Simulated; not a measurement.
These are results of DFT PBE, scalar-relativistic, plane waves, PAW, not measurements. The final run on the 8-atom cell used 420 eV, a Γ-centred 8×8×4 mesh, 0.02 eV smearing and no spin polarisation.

The zero of energy is the elements' standard structures at the same level; no fitted shifts are applied.

Q: Give a relaxed trial structure of a tetragonal narrow-gap semiconductor made of Cd, Se and Te, with a gap near 0.5 eV, a formation energy near −0.50 eV/atom and a density near 5.48 g/cm³, in a cell of 8 atoms.

A: Cd4Te3Se, space group P-4m2 (No. 115). Around Cd on its first site lie 4 Te at 2.85–2.86 Å; Cd on its second site is surrounded by 2 Se at 2.73 Å and 2 Te at 2.85 Å; around Te on a site of symmetry 2mm lie 4 Cd at 2.85 Å; Se is surrounded by 4 Cd at 2.73 Å; 1 more site not described.

Space group P-4m2 (No. 115). a = 4.611 Å, b = 4.611 Å, c = 12.992 Å, α = 90.00°, β = 90.00°, γ = 90.00°
```json
{"atom": "Cd", "site": "2g", "symmetry": "2mm.", "x": "0.5000", "y": "0.0000", "z": "0.6297"}
{"atom": "Cd", "site": "2g", "symmetry": "2mm.", "x": "0.0000", "y": "0.5000", "z": "0.8882"}
{"atom": "Te", "site": "2f", "symmetry": "2mm.", "x": "0.5000", "y": "0.5000", "z": "0.2409"}
{"atom": "Te", "site": "1d", "symmetry": "-4m2", "x": "0.0000", "y": "0.0000", "z": "0.5000"}
{"atom": "Se", "site": "1a", "symmetry": "-4m2", "x": "0.0000", "y": "0.0000", "z": "0.0000"}
```

- Volume per atom: 34.53 Å³
- Density: 5.48 g/cm³
- Energy over the elements: −0.498 eV/atom
- Gap on the 8×8×4 mesh of the 8-atom cell: 0.48 eV

The structure comes from a generated guess, relaxed at this level; another structure or a mixture of phases may lie lower. The answer needn't be unique; the calculation gave this one.

Spin–orbit coupling, which can matter for Te, is left out. Kohn–Sham gaps at this level usually fall short of measured ones. The missing spin–orbit coupling can work the other way here. The reference forms of Se and Te are held partly by dispersion forces, which this level lacks. A structure relaxed within its symmetry needn't be a true minimum.

Wall time of the runs with 8 atoms in the input, where recorded: PBE single point, 12 s; PBE cell relaxation (2 runs), 85 s to 5.3 min each. They ran on one thread of Intel Xeon Platinum 8488C (Sapphire Rapids). Launch command: `dft run input.yaml --threads 1 --pin off --max-ram 2560MiB --backend cpu --events-out ev --progress --plain --runs-dir out`. This isn't a like-for-like benchmark. The hosts were shared, so the times are rough. The program was a development build.
